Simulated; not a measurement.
# PrSb: one candidate of a structure search, part 2 of 2

The task: take a trial cell of PrSb to zero force and stress.

DFT PBE, scalar-relativistic, plane waves, PAW; 4f electrons in the core of a trivalent norm-conserving potential. Earlier steps stand in the parts before.

## (4) Final relaxation

The end of the coarse run is made exact in the group found at a tolerance of 0.06 Å and reduced to its primitive cell.

The input, input.yaml:

```yaml
crystal:
  lattice:
    - [4.1108408662, 0.0, 0.0]
    - [0.0, 4.1108408662, 0.0]
    - [0.0, 0.0, 3.4831844775]
  atoms:
    - { symbol: Pr, position: [0.5, 0.5, 0.5] }
    - { symbol: Sb, position: [0.0, 0.0, 0.0] }
basis:
  ecutwfc: 660
kpoints:
  mp_grid: { grid: [14, 14, 16] }
hamiltonian:
  xc: pbe
  pseudopotentials:
    kind: paw
    paw: { Pr: "pseudopotentials/pbe/nc/lanthanide_3plus/Pr.nc.paw" }
scf:
  occupations: { method: gaussian, width: 0.1 }
output:
  forces: true
  stress: true
  eigenvalues: true
relax:
  adjacent_minimum: "off"
  f_tol: 0.01
  max_steps: 80
  cell: { stress_tol: 0.05 }
```

The run is started by

```bash
> dft run input.yaml --threads 1 --pin off --max-ram 2560MiB --backend cpu --events-out ev --progress --plain --runs-dir out
```

Output:

```text
Warning: RAYON_NUM_THREADS=1 ignored (pool sized by the plan → 1); use --threads N
Pr: read from a norm-conserving record beside PAW files; such a site has no one-centre terms, and under a hybrid no exact exchange with its core (scaled_semilocal), whatever hamiltonian.pseudopotentials.frozen_core_exchange says
Engine: dft, x86_64-unknown-linux-gnu
Pseudopotentials: kind: paw
Pseudopotential: Pr, nc, valence charge 11, recommended cutoff 653.07327 eV (normal), <dir>
Pseudopotential: Sb, paw, valence charge 15, recommended cutoff 420 eV (normal), Sb.paw
Functional definition: PBE
  parameter kappa = 0.804
  parameter beta = 0.06672455060314922
  exchange = pbe_x(kappa = kappa, mu = beta*pi^2/3)
  correlation = pbe_c(beta = beta)
Crystal: 2 atoms, lattice volume = 58.862 Å³
Basis set: ecut = 660 eV, 2263 PW (Γ), exchange–correlation on 72×72×60 points (8 copies of the dense FFT grid, shifted against one another)
Bands: 17, of which v1, the nominal top of the filled ones, is band 13 counted from 1 (12 counted from 0)
Symmetry: 16 space group operations
Space group: P4/mmm (ITA 123), of the structure as read, at distance tolerance 3.9e-5 Å
k-points: 324 of 3136
Non-local potential: Pr, projectors of the file, l = 0: 2, l = 1: 2, l = 2: 2, l = 3: 1
Non-local potential: Sb, projectors of the file, l = 0: 2, l = 1: 2, l = 2: 2, l = 3: 2
PAW form: soft (Blöchl's): semilocal exchange-correlation on the pseudo side does not see the compensation charge
PAW one-centre angular grid: Sb, 590 points (default); XC on 64 Gauss nodes
Initial density: superposition of atomic densities (chi_scale 0.1, normalization cell, long waves kept (reshape's long-wave potential 0.00 eV rms))
Initial wavefunctions: pseudopotential atomic-orbital guess
Functional: x = pbe(κ = 0.804, μ = 0.2195149727645171), c = pbe(β = 0.06672455060314922)
SCF iter   1: F=—  HF=-7489.792375 eV  |F-HF|=—  |Δ(HF+E_count)|=         —  Δρ=4.21e-2  dr2=2.97e0  ethr=3.10e-3  ⟨swp⟩=5.8  Hψ=29651  notcnv=0
preconditioner: auto → Kerker (q_TF=auto, 2.381 Å⁻¹)  [metal: Δε(μ)=0.009 eV  Ē_g=5.655 eV  σ=0.100 eV  W_gap=0.05  n_scr=18 (ndim 8)  ℏωp=13.7 eV  f_vac=0.000  D(μ)=1.06/eV (n_scr^D=4)]
SCF iter   2: F=—  HF=-7489.124842 eV  |F-HF|=—  |Δ(HF+E_count)|=   6.68e-1  Δρ=2.07e-2  dr2=7.07e-1  ethr=3.10e-3  ⟨swp⟩=3.8  Hψ=13626  notcnv=0
SCF iter   3: F=—  HF=-7488.933355 eV  |F-HF|=—  |Δ(HF+E_count)|=   1.91e-1  Δρ=4.12e-3  dr2=1.32e-2  ethr=2.72e-3  ⟨swp⟩=2.3  Hψ=7913  notcnv=0
SCF iter   4: F=—  HF=-7488.932189 eV  |F-HF|=—  |Δ(HF+E_count)|=   1.17e-3  Δρ=1.42e-3  dr2=1.83e-3  ethr=5.07e-5  ⟨swp⟩=2.7  Hψ=10907  notcnv=0
SCF iter   5: F=—  HF=-7488.932094 eV  |F-HF|=—  |Δ(HF+E_count)|=   9.51e-5  Δρ=3.34e-4  dr2=8.41e-5  ethr=7.05e-6  ⟨swp⟩=2.0  Hψ=7008  notcnv=0
SCF iter   6: F=—  HF=-7488.932101 eV  |F-HF|=—  |Δ(HF+E_count)|=   7.25e-6  Δρ=7.02e-5  dr2=2.73e-6  ethr=3.24e-7  ⟨swp⟩=2.1  Hψ=9468  notcnv=0
SCF iter   7: F=—  HF=-7488.932102 eV  |F-HF|=—  |Δ(HF+E_count)|=   7.00e-7  Δρ=2.07e-5  dr2=1.29e-7  ethr=1.05e-8  ⟨swp⟩=2.2  Hψ=7201  notcnv=0
SCF iter   8: F=-7488.932102 eV  HF=-7488.932102 eV  |F-HF|=6.32e-10  |Δ(HF+E_count)|=   4.49e-8  Δρ=2.33e-6  dr2=2.37e-9  ethr=3.85e-10  ⟨swp⟩=6.0  Hψ=26283  notcnv=0
SCF 1 converged in 8 iterations: F = -7488.932102 eV  dr2 = 2.37e-9
relax step   1: F+E_penalty+E_count = -7488.93210194 eV  Δ(F+E_penalty+E_count) = +0.000e0 eV  max|allowed force component| = 2.465e-31 eV/Å  Δτ_max = 0.0000 Å  P = +0.376 GPa  Ω = 58.862 Å³  (8 SCF iters, dr2 threshold 1.00e-7 eV, accepted)
Crystal: 2 atoms, lattice volume = 59.426 Å³
Basis set: ecut = 660 eV, 2295 PW (Γ), exchange–correlation on 72×72×60 points (8 copies of the dense FFT grid, shifted against one another)
Initial density: handed on by an earlier stage of this run
Initial wavefunctions: those handed on with the density
iter 1 solved again at ethr=1.70e-5 eV; its pass at ethr=3.10e-3 eV (dr2=4.43e-3 eV) is discarded
SCF iter   1: F=—  HF=-7488.938804 eV  |F-HF|=—  |Δ(HF+E_count)|=         —  Δρ=1.98e-3  dr2=4.49e-3  ethr=1.70e-5  ⟨swp⟩=1.6  Hψ=38297  notcnv=0
preconditioner: auto → Kerker (q_TF=auto, 2.377 Å⁻¹)  [metal: Δε(μ)=0.007 eV  Ē_g=6.198 eV  σ=0.100 eV  W_gap=0.04  n_scr=18 (ndim 8)  ℏωp=13.6 eV  f_vac=0.000  D(μ)=0.92/eV (n_scr^D=4)]
SCF iter   2: F=—  HF=-7488.938065 eV  |F-HF|=—  |Δ(HF+E_count)|=   7.39e-4  Δρ=1.21e-3  dr2=1.73e-3  ethr=1.70e-5  ⟨swp⟩=1.0  Hψ=5508  notcnv=0
SCF iter   3: F=—  HF=-7488.937603 eV  |F-HF|=—  |Δ(HF+E_count)|=   4.62e-4  Δρ=1.54e-4  dr2=1.30e-5  ethr=6.65e-6  ⟨swp⟩=2.3  Hψ=7940  notcnv=0
SCF iter   4: F=—  HF=-7488.937606 eV  |F-HF|=—  |Δ(HF+E_count)|=   3.06e-6  Δρ=3.42e-5  dr2=7.47e-7  ethr=5.02e-8  ⟨swp⟩=2.2  Hψ=8731  notcnv=0
SCF iter   5: F=-7488.937606 eV  HF=-7488.937606 eV  |F-HF|=6.47e-9  |Δ(HF+E_count)|=   3.53e-9  Δρ=1.10e-5  dr2=6.27e-8  ethr=7.69e-10  ⟨swp⟩=7.0  Hψ=28487  notcnv=0
SCF 2 converged in 5 iterations: F = -7488.937606 eV  dr2 = 6.27e-8
relax step   2: F+E_penalty+E_count = -7488.93760563 eV  Δ(F+E_penalty+E_count) = -5.504e-3 eV  max|allowed force component| = 1.627e-30 eV/Å  Δτ_max = 0.0000 Å  P = -0.235 GPa  Ω = 59.426 Å³  energy of the carried Pulay correction = -1.067e-5 eV  (5 SCF iters, dr2 threshold 2.00e-7 eV, accepted)
Crystal: 2 atoms, lattice volume = 59.162 Å³
iter 1 solved again at ethr=6.93e-7 eV; its pass at ethr=3.10e-3 eV (dr2=1.80e-4 eV) is discarded
SCF iter   1: F=—  HF=-7488.937830 eV  |F-HF|=—  |Δ(HF+E_count)|=         —  Δρ=3.20e-4  dr2=1.97e-4  ethr=6.93e-7  ⟨swp⟩=2.0  Hψ=33162  notcnv=0
preconditioner: auto → Kerker (q_TF=auto, 2.379 Å⁻¹)  [metal: Δε(μ)=0.008 eV  Ē_g=6.219 eV  σ=0.100 eV  W_gap=0.04  n_scr=18 (ndim 8)  ℏωp=13.7 eV  f_vac=0.000  D(μ)=0.93/eV (n_scr^D=4)]
SCF iter   2: F=—  HF=-7488.937795 eV  |F-HF|=—  |Δ(HF+E_count)|=   3.58e-5  Δρ=1.71e-4  dr2=5.49e-5  ethr=6.93e-7  ⟨swp⟩=1.4  Hψ=5638  notcnv=0
SCF iter   3: F=—  HF=-7488.937783 eV  |F-HF|=—  |Δ(HF+E_count)|=   1.20e-5  Δρ=2.90e-5  dr2=6.28e-7  ethr=2.11e-7  ⟨swp⟩=2.0  Hψ=6463  notcnv=0
SCF iter   4: F=-7488.937782 eV  HF=-7488.937782 eV  |F-HF|=2.56e-8  |Δ(HF+E_count)|=   2.38e-8  Δρ=1.20e-5  dr2=1.19e-7  ethr=6.50e-10  ⟨swp⟩=6.6  Hψ=27129  notcnv=0
SCF 3 converged in 4 iterations: F = -7488.937782 eV  dr2 = 1.19e-7
relax step   3: F+E_penalty+E_count = -7488.93778247 eV  Δ(F+E_penalty+E_count) = -1.768e-4 eV  max|allowed force component| = 4.733e-30 eV/Å  Δτ_max = 0.0000 Å  P = +0.027 GPa  Ω = 59.162 Å³  energy of the carried Pulay correction = -6.037e-6 eV  (4 SCF iters, dr2 threshold 1.69e-7 eV, accepted)
Crystal: 2 atoms, lattice volume = 59.189 Å³
iter 1 solved again at ethr=2.40e-8 eV; its pass at ethr=3.10e-3 eV (dr2=6.24e-6 eV) is discarded
SCF iter   1: F=—  HF=-7488.937787 eV  |F-HF|=—  |Δ(HF+E_count)|=         —  Δρ=6.71e-5  dr2=6.93e-6  ethr=2.40e-8  ⟨swp⟩=3.0  Hψ=33557  notcnv=0
preconditioner: auto → Kerker (q_TF=auto, 2.379 Å⁻¹)  [metal: Δε(μ)=0.002 eV  Ē_g=6.222 eV  σ=0.100 eV  W_gap=0.01  n_scr=18 (ndim 8)  ℏωp=13.7 eV  f_vac=0.000  D(μ)=0.92/eV (n_scr^D=4)]
SCF iter   2: F=—  HF=-7488.937787 eV  |F-HF|=—  |Δ(HF+E_count)|=   3.92e-7  Δρ=3.62e-5  dr2=1.98e-6  ethr=2.40e-8  ⟨swp⟩=1.2  Hψ=5582  notcnv=0
SCF iter   3: F=—  HF=-7488.937786 eV  |F-HF|=—  |Δ(HF+E_count)|=   4.87e-7  Δρ=5.77e-6  dr2=2.45e-8  ethr=7.60e-9  ⟨swp⟩=2.0  Hψ=6371  notcnv=0
SCF iter   4: F=-7488.937786 eV  HF=-7488.937786 eV  |F-HF|=9.24e-10  |Δ(HF+E_count)|=   6.04e-9  Δρ=2.07e-6  dr2=3.19e-9  ethr=2.56e-11  ⟨swp⟩=5.4  Hψ=23260  notcnv=0
SCF 4 converged in 4 iterations: F = -7488.937786 eV  dr2 = 3.19e-9
relax step   4: F+E_penalty+E_count = -7488.93778649 eV  Δ(F+E_penalty+E_count) = -4.022e-6 eV  max|allowed force component| = 2.761e-30 eV/Å  Δτ_max = 0.0000 Å  P = -0.000 GPa  Ω = 59.189 Å³  energy of the carried Pulay correction = -6.503e-6 eV  (4 SCF iters, dr2 threshold 6.67e-9 eV, accepted)
Initial wavefunctions: pseudopotential atomic-orbital guess (no wavefunctions were taken with the density)
iter 1 solved again at ethr=1.33e-7 eV; its pass at ethr=3.10e-3 eV (dr2=3.45e-5 eV) is discarded
SCF iter   1: F=—  HF=-7488.937789 eV  |F-HF|=—  |Δ(HF+E_count)|=         —  Δρ=5.74e-6  dr2=4.17e-9  ethr=1.33e-7  ⟨swp⟩=3.4  Hψ=44661  notcnv=0
eigensolver tolerance schedule: the retry pair's looser diagonalisation over-reported the residual by 8289.56 of it (diagonalisation noise at 0.55 of the residual, at the tolerance the schedule requests for it); recorded, not acted on — ethr = c·dr2/N_el stays at c = 1.0e-1
preconditioner: auto → Kerker (q_TF=auto, 2.379 Å⁻¹)  [metal: Δε(μ)=0.002 eV  Ē_g=6.221 eV  σ=0.100 eV  W_gap=0.01  n_scr=18 (ndim 8)  ℏωp=13.7 eV  f_vac=0.000  D(μ)=0.92/eV (n_scr^D=4)]
SCF iter   2: F=—  HF=-7488.937791 eV  |F-HF|=—  |Δ(HF+E_count)|=   2.45e-6  Δρ=3.04e-6  dr2=1.79e-9  ethr=1.60e-11  ⟨swp⟩=3.1  Hψ=13291  notcnv=0
SCF iter   3: F=—  HF=-7488.937791 eV  |F-HF|=—  |Δ(HF+E_count)|=   3.04e-9  Δρ=5.20e-7  dr2=2.03e-10  ethr=6.88e-12  ⟨swp⟩=2.8  Hψ=9700  notcnv=0
SCF iter   4: F=—  HF=-7488.937791 eV  |F-HF|=—  |Δ(HF+E_count)|=  1.26e-10  Δρ=3.50e-7  dr2=3.52e-11  ethr=1.00e-12  ⟨swp⟩=2.5  Hψ=9662  notcnv=0
SCF iter   5: F=-7488.937791 eV  HF=-7488.937791 eV  |F-HF|=0.00e0  |Δ(HF+E_count)|=  2.09e-11  Δρ=6.09e-8  dr2=1.22e-12  ethr=1.00e-12  ⟨swp⟩=6.4  Hψ=26573  notcnv=0
SCF 5 converged in 5 iterations: F = -7488.937791 eV  dr2 = 1.22e-12
relax step   5: F+E_penalty+E_count = -7488.93779127 eV  Δ(F+E_penalty+E_count) = -4.778e-6 eV  max|allowed force component| = 0.000e0 eV/Å  Δτ_max = 0.0000 Å  P = -0.000 GPa  Ω = 59.189 Å³  stress off target by 3.88e-4 GPa  SCF on the basis re-selected at this cell (its energy is not comparable with the rows above)  (5 SCF iters)
basis re-selected at this cell: Δ(F+E_penalty+E_count) = -4.778e-6 eV, ΔP = -0.000 GPa vs the last step (what re-selecting the basis moved, of the pressure what is left beyond the Pulay correction that the steps carried, after the strain that the cell walked since its last selection, with what the two solves' SCF thresholds leave and, on support functions, any second-order correction that the steps lacked; it is no measure of the basis error at this ecutwfc). This SCF's stress stands 3.88e-4 GPa from its target on what of the cell is left free (relax.cell.stress_tol is 5.00e-2 GPa) and its largest allowed force component is 0.00e0 eV/Å (relax.f_tol is 1.00e-2 eV/Å): within both
SCF converged after 5 iterations
Free energy (F): -7488.937791 eV
Harris-Foulkes:  -7488.937791 eV  (|F-HF|=0.00e0)
Internal energy: -7488.933189 eV  (E = F + TS)
E sigma→0 (E₀):  -7488.935490 eV
Entropy (-TS):   -0.004602 eV (-2.301 meV/atom)
Fermi energy:    11.970389 eV
--- Per-component energies (eV) ---
  E_band       = -189.720678
  E_kinetic    = 441.750078
  E_local      = -1928.673826  (includes V_loc(G=0)·N_el)
  E_nonlocal   = 425.358939
  E_hartree    = 820.221565
  E_xc         = -372.646221
  E_vxc        = -271.960276  (∫ρ·V_xc dr)
  E_paw        = -4576.571124  (= ΣΔE_a)
  E_vpaw       = -496.638746  (= ΣTr[D̂ρ^β])
  E_aug_tail   = -0.000000  (compensation charges beyond the density's cutoff)
  E_ewald      = -2298.372600
  E_smearing   = -0.004602  (= −TS)
  E_closure    = -0.000000  (closes the sum)
  Σ components = -7488.937791   (vs F -7488.937791, Δ=0.00e0)
--- Forces (eV/Å), atoms counted from 1 ---
  atom   1  Pr     0.00000000     0.00000000     0.00000000
  atom   2  Sb     0.00000000     0.00000000     0.00000000
  max |Σ_I F_I| component: 0.00e0 eV/Å
--- Stress (GPa, compression-positive) ---
        0.000150       0.000000       0.000000
        0.000000       0.000150       0.000000
        0.000000       0.000000      -0.000388
  P = ⅓ Tr σ = -0.0000 GPa (-0.000 kbar)
--- Band table (eV; the first three rows and the last of 324) ---
  k-point 0: bands = ["-24.7501", "-16.5912", "-16.5408", "-16.5408", "-16.4765", "-16.4677", "-6.6569", "-6.6569", "-6.0952", "1.5881", "10.8898", "10.9932", "11.5450", "11.5450", "14.2383", "14.3567", "15.3594"]
  k-point 1: bands = ["-24.7461", "-16.5890", "-16.5415", "-16.5415", "-16.4764", "-16.4676", "-6.6515", "-6.6515", "-6.1439", "1.6431", "10.9265", "11.0701", "11.5211", "11.5211", "13.8536", "14.2612", "15.6864"]
  k-point 2: bands = ["-24.7347", "-16.5825", "-16.5436", "-16.5436", "-16.4762", "-16.4674", "-6.6360", "-6.6360", "-6.2797", "1.8042", "11.0351", "11.1319", "11.4445", "11.4445", "13.2070", "14.3275", "15.8302"]
  k-point 323: bands = ["-24.6215", "-16.5627", "-16.5627", "-16.5272", "-16.4806", "-16.4547", "-7.1163", "-6.6876", "-6.6876", "4.4200", "7.7508", "8.2859", "8.2859", "15.5997", "15.5997", "16.4183", "17.0992"]
--- Relaxed structure (4 steps of the walk, 4 accepted, 1 SCFs on fresh bases) ---
  F+E_penalty+E_count = -7488.93779127 eV   max|allowed force component| = 0.000e0 eV/Å   (the final SCF, on the basis selected at the relaxed cell)
  cell:  # Å, volume = 59.1889 Å³
    - [4.150605105231034, -1.0156548781827504e-34, 0.0]
    - [-1.0156548781827504e-34, 4.150605105231034, 0.0]
    - [0.0, 0.0, 3.435719911586131]
  atoms:
    - { symbol: Pr, position: [0.5, 0.5, 0.5] }
    - { symbol: Sb, position: [2.850920057270838e-36, -7.348911281029141e-37, 0.0] }
```

Wall time 6 min (1 thread of Intel Xeon at 2.50GHz (Skylake/Cascade Lake), shared host); peak memory 0.8 GiB.

Step by step:

| step | E - E(step 1) (eV/cell) | largest force component (eV/Å) | pressure (GPa) | volume (Å³) |
| --- | --- | --- | --- | --- |
| 1 | 0.0000 | 0.0000 | 0.38 | 58.86 |
| 2 | -0.0055 | 0.0000 | -0.24 | 59.43 |
| 3 | -0.0057 | 0.0000 | 0.03 | 59.16 |
| 4 | -0.0057 | 0.0000 | 0.00 | 59.19 |
| 5 | -0.0057 | 0.0000 | 0.00 | 59.19 |

Step 1 is the start. Step 5 repeats the geometry before it on a plane-wave basis chosen anew for that cell, so its energy need not be comparable with the rows above.

|  | before | after | change |
| --- | --- | --- | --- |
| a (Å) | 4.111 | 4.151 | +1.0 % |
| b (Å) | 4.111 | 4.151 | +1.0 % |
| c (Å) | 3.483 | 3.436 | -1.4 % |
| volume (Å³/atom) | 29.43 | 29.59 | +0.6 % |
| shortest distance (Å) | 3.389 | 3.401 | +0.4 % |
| space group (0.01 Å) | P4/mmm | P4/mmm | same |

The run keeps the 16 symmetry operations of the start, so it could not have lowered the symmetry.

## (5) Changing settings: starting moments, ecutwfc 40.4 Ry, spin_polarized true

The input, input.yaml:

```yaml
crystal:
  lattice:
    - [4.1506051052, 0.0, 0.0]
    - [0.0, 4.1506051052, 0.0]
    - [0.0, 0.0, 3.4357199116]
  atoms:
    - { symbol: Pr, position: [0.5, 0.5, 0.5], spin: 0.2 }
    - { symbol: Sb, position: [0.0, 0.0, 0.0], spin: 0.2 }
basis:
  ecutwfc: "40.4 Ry"
kpoints:
  mp_grid: { grid: [14, 14, 16] }
hamiltonian:
  xc: pbe
  pseudopotentials:
    kind: paw
    paw: { Pr: "pseudopotentials/pbe/nc/lanthanide_3plus/Pr.nc.paw" }
scf:
  occupations: { method: gaussian, width: 0.1 }
output:
  forces: true
  eigenvalues: true
  stress: true
magnetization:
  spin_polarized: true
```

The run is started by

```bash
> dft run input.yaml --threads 1 --pin off --max-ram 2560MiB --backend cpu --events-out ev --progress --plain --runs-dir out
```

Output, shortened:

```text
Warning: basis.ecutwfc = 549.6700021689576 eV is below the records' recommended 653.07327 eV, and the density's cutoff is lower with it unless basis.ecutrho_ratio is high enough to keep the records' density cutoff: compare with a run at a higher cutoff
Warning: RAYON_NUM_THREADS=1 ignored (pool sized by the plan → 1); use --threads N
Pr: read from a norm-conserving record beside PAW files; such a site has no one-centre terms, and under a hybrid no exact exchange with its core (scaled_semilocal), whatever hamiltonian.pseudopotentials.frozen_core_exchange says
[...]
Pseudopotentials: kind: paw
Pseudopotential: Pr, nc, valence charge 11, recommended cutoff 653.07327 eV (normal), <dir>
Pseudopotential: Sb, paw, valence charge 15, recommended cutoff 420 eV (normal), Sb.paw
Functional definition: PBE
[...]
Crystal: 2 atoms, lattice volume = 59.189 Å³
Basis set: ecut = 549.6700021689576 eV, 1725 PW (Γ), exchange–correlation on 64×64×54 points (8 copies of the dense FFT grid, shifted against one another)
Bands: 18, of which v1, the nominal top of the filled ones, is band 13 counted from 1 (12 counted from 0)
Symmetry: 16 space group operations
[...]
WARN: the starting moments were not kept: the SCF closed with an absolute magnetisation of 1.7e-5 μB, where they sum to 0.4 μB in size (2 sites). That is at most 0.1 of that sum. Measured as dr2_m measures the in/out step, that magnetisation stands 4.1e-11 eV from none, at or under the [...]
SCF converged after 14 iterations
Magnetization: 0.0000 μB (13.0000 up, 13.0000 down)
Absolute magnetization: 0.0000 μB (∫|ρ↑−ρ↓|, with the PAW one-centre terms)
Spin contamination: 0.0000 ħ² per cell (⟨S²⟩ above its minimum at these occupations)
Per-site moments (μB) at R_I (Å): [(8.486358316051026e-6, 1.4027914008195908), (-2.2503326593198425e-6, 1.4027914008195908)]
Free energy (F): -7488.934457 eV
[...]
E sigma→0 (E₀):  -7488.932156 eV
Entropy (-TS):   -0.004602 eV (-2.301 meV/atom)
Fermi energy:    11.970488 eV
[...]
--- Forces (eV/Å), atoms counted from 1 ---
  atom   1  Pr     0.00000000    -0.00000000     0.00000000
  atom   2  Sb    -0.00000000     0.00000000     0.00000000
[...]
--- Stress (GPa, compression-positive) ---
        0.001879       0.000000       0.000000
        0.000000       0.001879       0.000000
        0.000000       0.000000       0.000208
  P = ⅓ Tr σ = 0.0013 GPa (0.013 kbar)
--- Band table (eV; the first three rows and the last of 648) ---
  k-point 0 ↑: bands = ["-24.7512", "-16.5911", "-16.5407", "-16.5407", "-16.4765", "-16.4676", "-6.6570", "-6.6570", "-6.0954", "1.5882", "10.8898", "10.9933", "11.5453", "11.5453", "14.2383", "14.3570", "15.3594", "16.0326"]
[...]
```

Wall time 2.7 min (1 thread of Intel Xeon at 2.50GHz (Skylake/Cascade Lake), shared host); peak memory 0.93 GiB.

```
    run     ending  energy change  pressure (GPa)  gap (eV)  force (eV/Å)  cycles     time
 step 4  converged              0             0.0      0.00          0.00       -    6 min
variant  converged  +1.7 meV/atom             0.0      0.00          0.00      14  2.7 min
```

Changing the spin polarisation and cutoff moves the energy by +1.7 meV/atom. The moments died out, so spin adds nothing to this shift. The log warns that the cutoff is under what these potentials recommend, so the shift holds truncation error.

## (6) What came out

The summary covers parts 1 to 2. Changes of volume or cell count from the first structure of part 1.

```
                              quantity                                                                      value
symmetry at the end (tolerance 0.05 Å)                                               space group P4/mmm (No. 123)
                     conventional cell  a = 4.151 Å, b = 4.151 Å, c = 3.436 Å, α = 90.00°, β = 90.00°, γ = 90.00°
                                volume                                                              29.59 Å³/atom
              energy over the elements                                                              -0.94 eV/atom
                       gap on the mesh                                                               none (metal)
```

**Reading.** The space group P4/mmm (No. 123) is kept, and the volume per atom grows by 22.1 % from the first guess. A negative formation energy is needed for stability but isn't enough; other structures and compounds were not set against it here. No finished test with a distortion of lower symmetry is shown, so the end may be a saddle point. Spin-orbit coupling is left out for Pr, Sb. The lanthanide's 4f electrons sit in the core of its potential, so it is trivalent by construction and shows no f bands or moments.

